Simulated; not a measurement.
**4 guesses for HfAl2N3 and where they end**

Theory: DFT PBE, scalar-relativistic, plane waves, PAW. Settings: cutoff 420 eV, Γ-centred meshes spaced at most about 0.3 Å⁻¹, and about 0.25 Å⁻¹ or finer for metals (2π included), Gaussian smearing. No spin polarisation in the final relaxations.

Each guess was relaxed in cell and atoms at zero pressure, within the symmetry of its start. All energies are static (0 K, no zero-point motion). Coordination counts N atoms around Al and Hf (those within 1.25 times the shortest such distance or 1.15 times the sum of covalent radii; a plus sign parts nearer from farther groups). For orderings, «n of Z unlike» gives the unlike atoms among the Z nearest shared sites at the start, averaged over those sites.

| guess | made from | start group | V start (Å³/atom) | end group | V end (Å³/atom) | coordination at the end | gap on mesh (eV) | E over the lowest end (meV/atom) |
| --- | --- | --- | --- | --- | --- | --- | --- | --- |
| 1 | Hf/Al ordered on a cell of HfN | P-3m1 | 13.6 | ? | ? | ? | ? | ? |
| 2 | Hf/Al on rock salt sites, 4.0 of 12 unlike | P-3m1 | 13.6 | P-3m1 | 9.6 | Hf 6, Al 6 | 0 | 0 |
| 3 | Hf/Al on rock salt sites, 5.3 of 12 unlike | I4/mmm | 13.6 | I4/mmm | 9.9 | Hf 6, Al 1+5 | 0 | 111 |
| 4 | Hf/Al ordered on a cell of HfN | P6_3/mmc | 13.6 | P6_3/mmc | 10.0 | Hf 6, Al 6 | 0 | 339 |

Guess 1 as it starts:

```
Hf Al N
1.0
     3.31416    0.00000    0.00000
    -1.65708    2.87015    0.00000
     0.00000    0.00000   17.18496
Hf Al N
2 4 6
Cartesian
  1.6571 0.9567 15.7529
  0.0000 1.9134 1.4321
  1.6571 0.9567 4.2962
  1.6571 0.9567 10.0246
  0.0000 1.9134 12.8887
  0.0000 1.9134 7.1604
  0.0000 0.0000 11.4566
  0.0000 0.0000 0.0000
  0.0000 0.0000 5.7283
  0.0000 0.0000 14.3208
  0.0000 0.0000 2.8642
  0.0000 0.0000 8.5925
```

Problem. Predict the end of this guess and its energy over the lowest end.

Solution. It ends in space group P-3m1 (No. 164), with a = 2.972 Å, c = 15.788 Å, 10.1 Å³/atom and no gap; its coordination is Hf 6, Al 6. It lies 0.32 eV/atom over the lowest end, above guess 3 and below guess 4. Counting N atoms around Al and Hf, this end and the lowest (guess 2) both have Hf 6, Al 6.

```
CELL_PARAMETERS angstrom
2.97154 0.00000 0.00000
-1.48577 2.57343 0.00000
0.00000 0.00000 15.78768
ATOMIC_POSITIONS crystal
Hf 0.66667 0.33333 0.91316
Hf 0.33333 0.66667 0.08684
Al 0.66667 0.33333 0.25850
Al 0.66667 0.33333 0.58046
Al 0.33333 0.66667 0.74150
Al 0.33333 0.66667 0.41954
N 0.00000 0.00000 0.66172
N 0.00000 0.00000 0.00000
N 0.00000 0.00000 0.33828
N 0.00000 0.00000 0.82080
N 0.00000 0.00000 0.17920
N 0.00000 0.00000 0.50000
```

Formation energies are uncorrected and refer to the elements' standard structures at the same level (N₂ as a molecule).

Problem. Is the lowest end bound against the elements?

Solution. Yes: its formation energy is −1.20 eV/atom. A negative formation energy is needed for stability but isn't enough: competing phases decide.

These runs have no spin–orbit coupling, which can matter for Hf. Cells relaxed within their symmetry can be saddle points. A lower structure may well exist outside this small set. Some candidate types were left out of the draw beforehand, so a known form may be missing.

Time and hardware: 4 of the runs behind this (PBE cell relaxation; inputs of 6 to 12 atoms) took 35 s to 3.6 min of wall time each, on one thread of Arm Neoverse V2. Launch command: `dft run input.yaml --threads 1 --pin off --max-ram 2560MiB --backend cpu --events-out ev --progress --plain --runs-dir out`. The hosts were shared with other jobs. The program was a development build.
